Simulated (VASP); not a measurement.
Write the native input for VASP 6.6.1 that does the following.

| Item | Value |
| --- | --- |
| Task | single point |
| Functional | PBE |
| Dispersion | D3(BJ) |
| Potentials or basis | VASP PAW PBE potentials, release 64 (Zn, O) |
| Cutoff | 520 eV |
| k mesh | 9 × 9 × 1 |
| Occupations | gaussian, width 0.1 eV |
| Spin | no spin polarisation |
| Dipole correction | yes |
| Further INCAR settings | ALGO = Normal; EDIFF = 1e-07; NBANDS = 16 |

The structure of ZnO lies in POSCAR:

```
ZnO
1.0
    3.1904657967      0.0000000000      0.0000000000
   -1.5952328984      2.7630244299      0.0000000000
    0.0000000000      0.0000000000     28.0000000000
Zn O
1 1
Direct
    0.3333333333      0.6666666667      0.5067142857
    0.6666666667      0.3333333333      0.4932857143
```

The cell was built by a generator and needn't be a form met in nature.

These files were run (other wordings do the same):

INCAR

```
SYSTEM = ZnO
ALGO = Normal
DIPOL = 0.5 0.5 0.500
EDIFF = 1E-7
ENCUT = 520
GGA = PE
IDIPOL = 3
ISIF = 2
ISMEAR = 0
IVDW = 12
LASPH = .True.
LCHARG = .False.
LDIPOL = .True.
LREAL = .False.
LWAVE = .False.
NBANDS = 16
NELM = 100
PREC = Accurate
SIGMA = 0.1
```

KPOINTS

```
k-points
0
Gamma
  9 9 1
  0 0 0
```

Potentials or basis: VASP PAW PBE potentials, release 64 (Zn, O).

Launch:

```bash
$ cat potpaw_PBE.64/Zn/POTCAR potpaw_PBE.64/O/POTCAR > POTCAR
$ mpirun -np 1 vasp_std > vasp.out
```

It gave:

- Largest force: 0.946 eV/Å
- Band gap on the k mesh: 1.41 eV, direct
- Dispersion energy per atom: -0.086 eV

Wall time 49 s on 1 thread of AMD EPYC 9R45 96-Core Processor (Zen 5), on a shared host, peak memory 0.33 GiB.
